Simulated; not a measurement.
Level of theory: DFT PBE, scalar-relativistic, plane waves, PAW. Settings: cutoff 420 eV, Γ-centred meshes spaced at most about 0.3 Å⁻¹, and about 0.25 Å⁻¹ or finer for metals (2π included), Gaussian smearing. No spin polarisation.

All energies are static (0 K, no zero-point motion).

Two forms of In2GeS2 were relaxed alike.

A.

```
CELL_PARAMETERS angstrom
3.91116 0.00000 0.00000
-1.95558 3.38717 0.00000
0.00000 0.00000 9.33363
ATOMIC_POSITIONS crystal
In 0.66667 0.33333 0.35202
In 0.33333 0.66667 0.64798
Ge 0.00000 0.00000 0.00000
S 0.66667 0.33333 0.83496
S 0.33333 0.66667 0.16504
```

B.

```
CELL_PARAMETERS angstrom
4.29518 0.00000 0.00000
-2.14759 3.71973 0.00000
0.00000 0.00000 8.48497
ATOMIC_POSITIONS crystal
In 0.66667 0.33333 0.19873
In 0.66667 0.33333 0.80127
Ge 0.00000 0.00000 0.50000
S 0.00000 0.00000 0.00000
S 0.33333 0.66667 0.50000
```

Problem. Which is lower in energy, and by how much?

Solution. A is lower, by 210 meV/atom. A has space group P-3m1 (No. 164), 24.7 Å³/atom and no gap on its mesh; B has space group P-6m2 (No. 187), 27.1 Å³/atom and no gap. Counting Ge or S atoms around In (for each partner element, those within 1.25 times its shortest distance or 1.15 times the sum of covalent radii, where it is the nearest in units of that sum or under 1.3; a plus sign parts groups by distance over the sum of covalent radii; the shortest distance is added where it exceeds 1.18 times the sum of covalent radii), A has In 3 and B has In 3+3 from 3.0 Å. The denser one is the lower, and pressure would at first widen the difference. In A, In has 3 S at 2.85 Å; Ge is surrounded by 6 S at 2.73 Å; S has 3 Ge at 2.73 Å and 3 In at 2.85 Å. In B, around In lie 3 S at 3.00 Å, 1 In at 3.37 Å, 3 S at 3.56 Å and 3 Ge at 3.56 Å; Ge is surrounded by 3 S at 2.48 Å and 6 In at 3.56 Å; S on its first site is surrounded by 6 In at 3.00 Å; 1 more site not described. Both come from invented guesses. Shaken at random and relaxed again, B falls into a cell with space group P3m1 (No. 156), 207 meV/atom lower, so it is a saddle point or a shallow minimum.

Cells without such a test can be saddle points.
